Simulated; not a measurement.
Method: DFT PBE+D3(BJ), scalar-relativistic, plane waves, PAW. All cells share a 420 eV cutoff and Γ-centred k meshes spaced at most about 0.3 Å⁻¹ (about 0.25 or finer for metals, 2π included). No spin polarisation.

These are static total energies at zero pressure.

Task: Order these relaxed structures of PF₂ by energy, lowest first, with the energy over the lowest of them.
1.

```cif
data_structure
_symmetry_space_group_name_H-M 'P-6m2'
_symmetry_Int_Tables_number 187
_cell_length_a 2.7530
_cell_length_b 2.7530
_cell_length_c 5.8915
_cell_angle_alpha 90.000
_cell_angle_beta 90.000
_cell_angle_gamma 120.000
_cell_volume 38.67
loop_
_atom_site_label
_atom_site_type_symbol
_atom_site_symmetry_multiplicity
_atom_site_Wyckoff_symbol
_atom_site_fract_x
_atom_site_fract_y
_atom_site_fract_z
_atom_site_occupancy
P1 P 1 a 0.00000 0.00000 0.00000 1
F1 F 2 h 0.33333 0.66667 0.25387 1
```

2.

```cif
data_structure
_symmetry_space_group_name_H-M 'P4_2/mnm'
_symmetry_Int_Tables_number 136
_cell_length_a 4.5911
_cell_length_b 4.5911
_cell_length_c 4.6766
_cell_angle_alpha 90.000
_cell_angle_beta 90.000
_cell_angle_gamma 90.000
_cell_volume 98.57
loop_
_atom_site_label
_atom_site_type_symbol
_atom_site_symmetry_multiplicity
_atom_site_Wyckoff_symbol
_atom_site_fract_x
_atom_site_fract_y
_atom_site_fract_z
_atom_site_occupancy
P1 P 2 a 0.00000 0.00000 0.00000 1
F1 F 4 f 0.26767 0.26767 0.00000 1
```

3.

```cif
data_structure
_symmetry_space_group_name_H-M 'Fm-3m'
_symmetry_Int_Tables_number 225
_cell_length_a 5.3516
_cell_length_b 5.3516
_cell_length_c 5.3516
_cell_angle_alpha 90.000
_cell_angle_beta 90.000
_cell_angle_gamma 90.000
_cell_volume 153.27
loop_
_atom_site_label
_atom_site_type_symbol
_atom_site_symmetry_multiplicity
_atom_site_Wyckoff_symbol
_atom_site_fract_x
_atom_site_fract_y
_atom_site_fract_z
_atom_site_occupancy
P1 P 4 a 0.00000 0.00000 0.00000 1
F1 F 8 c 0.25000 0.75000 0.75000 1
```

Result: 2 (0 meV/atom), 1 (76 meV/atom), 3 (262 meV/atom). Forms: cell 2 P4_2/mnm; cell 1 P-6m2; cell 3 fluorite type, Fm-3m. Counting F atoms around P (those within 1.25 times the shortest such distance or 1.15 times the sum of covalent radii; the shortest distance is added where it is long for a bond): cell 2 has P 2; cell 1 has P 6 from 2.2 Å; cell 3 has P 8 from 2.3 Å. All come from invented guesses. The lowest form computed isn't among them: it has space group P6/mmm (No. 191), 11.3 Å³/atom and lies 96 meV/atom below the best shown.

In P-6m2, Fm-3m an odd number of electrons in the primitive cell allows no gap without spin; a larger cell or a magnetic state could open one. A magnetic state wasn't ruled out in cells without spin, among them P4_2/mnm, P-6m2, Fm-3m. Cells relaxed within their symmetry can be saddle points. Some structure types and database cells were kept out of the candidates from the start, so a known form may be missing.
